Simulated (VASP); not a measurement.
Wanted: the native input for a VASP 6.6.1 run.

```yaml
Task: single point
Functional: PBE
Dispersion: D3
Potentials_or_basis: VASP PAW PBE potentials, release 64 (Ge_d, H)
Cutoff: 400 eV
k_mesh: 1 × 1 × 1
Occupations: gaussian, width 0.01 eV
Spin: no spin polarisation
Further_INCAR_settings: ALGO = Normal; EDIFF = 1e-06; ISYM = 0
```

The structure of GeH4 lies in POSCAR:

```
GeH4                                    
1.0
   12.8008860920      0.0000000000      0.0000000000
    0.0000000000     13.3008860920      0.0000000000
    0.0000000000      0.0000000000     13.8008860920
  Ge              H             
     1     4
Selective dynamics
Direct
     0.4999998767999969    0.5037592014000012    0.4999998775999970   F   F   F
     0.4008613225107127    0.4665038006668069    0.4490196781054359   T   T   T
     0.4770747596644963    0.5202247082167010    0.6078869314809274   T   T   T
     0.5867890547983864    0.4251503065069521    0.4888724658132680   T   T   T
     0.5352745043855119    0.6031604252847809    0.4542203304839784   T   T   T
```

The input as run:

INCAR

```
SYSTEM = GeH4
PREC = Accurate
ENCUT = 400
EDIFF = 1E-6
ISMEAR = 0
SIGMA = 0.01
LREAL = .FALSE.
LASPH = .TRUE.
NELM = 100
ALGO = Normal
ISIF = 2
LWAVE = .FALSE.
LCHARG = .FALSE.
GGA = PE
IVDW = 11
ISYM = 0
```

KPOINTS

```
Automatic mesh
0
G
  1 1 1
  0 0 0
```

Potentials or basis: VASP PAW PBE potentials, release 64 (Ge_d, H).

The run is started by

```sh
$ cat potpaw_PBE.64/Ge_d/POTCAR potpaw_PBE.64/H/POTCAR > POTCAR
$ mpirun -np 4 vasp_gam > vasp.out
```

Results of the run:

```json
{
 "Gap between the frontier levels": "7.49 eV",
 "Dispersion energy per atom": "-0.003 eV"
}
```

It took 36 s on 4 MPI ranks on Intel(R) Xeon(R) Platinum 8488C (Sapphire Rapids) (shared host), peak memory 0.42 GiB a rank.
